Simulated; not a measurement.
Ag2BrCl as one 4-atom ordering (R-3m) on the rocksalt lattice, relaxed with r2SCAN, was run under altered settings. All numbers are computed, without spin polarisation but where a row says otherwise.

```
Cl Br Ag
1.0
     2.00768    1.15914    6.51735
    -2.00768    1.15914    6.51735
     0.00000   -2.31827    6.51735
Cl Br Ag
1 1 2
Direct
  0.00000 0.00000 0.00000
  0.50000 0.50000 0.50000
  0.25361 0.25361 0.25361
  0.74639 0.74639 0.74639
```

The base run's other keys:
```yaml
kpoints:
  mp_grid: { grid: [6, 6, 6] }
hamiltonian:
  xc: pbe
scf:
  occupations: { method: fixed }
  n_extra_bands: 5
```

It takes 6 iterations with 1779 plane waves at 420 eV and 32 k points, and leaves a mean stress of +1.40 GPa. The gap over this mesh is 0.740 eV. It ran on 4 threads of Arm Neoverse N1 (shared host).

Outcomes, with energy and stress as changes against the base:
```csv
setting,outcome,ΔF (meV/atom),Δ mean stress (GPa),gap on the mesh (eV),iterations,wall time
scf.occupations: methfessel_paxton 0.5,converged,+4.8,-0.08,0.740,6,2.2 s
scf.occupations: gaussian 0.05,converged,0.0,0.00,0.740,6,2.4 s
basis.xc_grid: 3,converged,0.0,0.00,0.740,6,2.5 s
hamiltonian.pseudopotentials: nc (cutoff then 960 eV),converged,–,-0.01,0.741,8,7.4 s
accuracy: low,converged,0.0,0.00,0.740,6,2.3 s
scf.occupations: fermi_dirac 0.001,converged,0.0,0.00,0.740,6,2.3 s
basis.ecutwfc: 600,converged,-1.5,0.00,0.740,6,3.5 s
scf.mixing.ndim: 1,converged,0.0,0.00,0.740,17,3.5 s
scf.occupations: cold 0.05,converged,0.0,0.00,0.740,6,2.4 s
scf.occupations: methfessel_paxton 0.001,converged,0.0,0.00,0.740,6,2.4 s
hamiltonian.dispersion: d3bj,converged,-344,-2.49,0.740,6,2.4 s
scf.mixing.beta: 0.05,converged,0.0,0.00,0.740,9,2.7 s
scf.occupations: fermi_dirac 0.5,converged,-32,+0.25,0.769,8,2.3 s
```
A dash marks a value that wasn't obtained or can't be compared. Stress is positive in compression. The base took 3.1 s.

- scf.occupations: methfessel_paxton 0.5. The free energy moves by +4.8 meV an atom, the mean stress by -0.08 GPa and the gap on the mesh by +0.001 eV (to 0.740). The term −TS is +10.9 meV an atom, of a sign that arises since this scheme's broadening is partly negative. A width of 0.5 eV moves electrons across a gap of 0.74 eV: this is no longer the ground state.
- basis.ecutwfc: 600. 2967 plane waves in place of 1779. The free energy moves by -1.5 meV an atom, the mean stress by 0.00 GPa and the gap on the mesh by +0.001 eV (to 0.740). The base cutoff was converged to that degree.
- hamiltonian.dispersion: d3bj. The free energy moves by -344 meV an atom, the mean stress by -2.49 GPa and the gap on the mesh by 0.000 eV (to 0.740). A pairwise correction adds to energy, forces and stress after the SCF and leaves the bands alone.
- scf.occupations: fermi_dirac 0.5. The free energy moves by -32 meV an atom, the mean stress by +0.25 GPa and the gap on the mesh by +0.030 eV (to 0.769). The term −TS is -120 meV an atom. A width of 0.5 eV moves electrons across a gap of 0.74 eV: this is no longer the ground state.

Within 1 meV an atom, 0.1 GPa and 0.005 eV of the base stay: scf.occupations: gaussian 0.05; basis.xc_grid: 3; accuracy: low; scf.occupations: fermi_dirac 0.001; scf.mixing.ndim: 1; scf.occupations: cold 0.05; scf.occupations: methfessel_paxton 0.001; scf.mixing.beta: 0.05.

The runs are scalar-relativistic, without spin-orbit coupling.
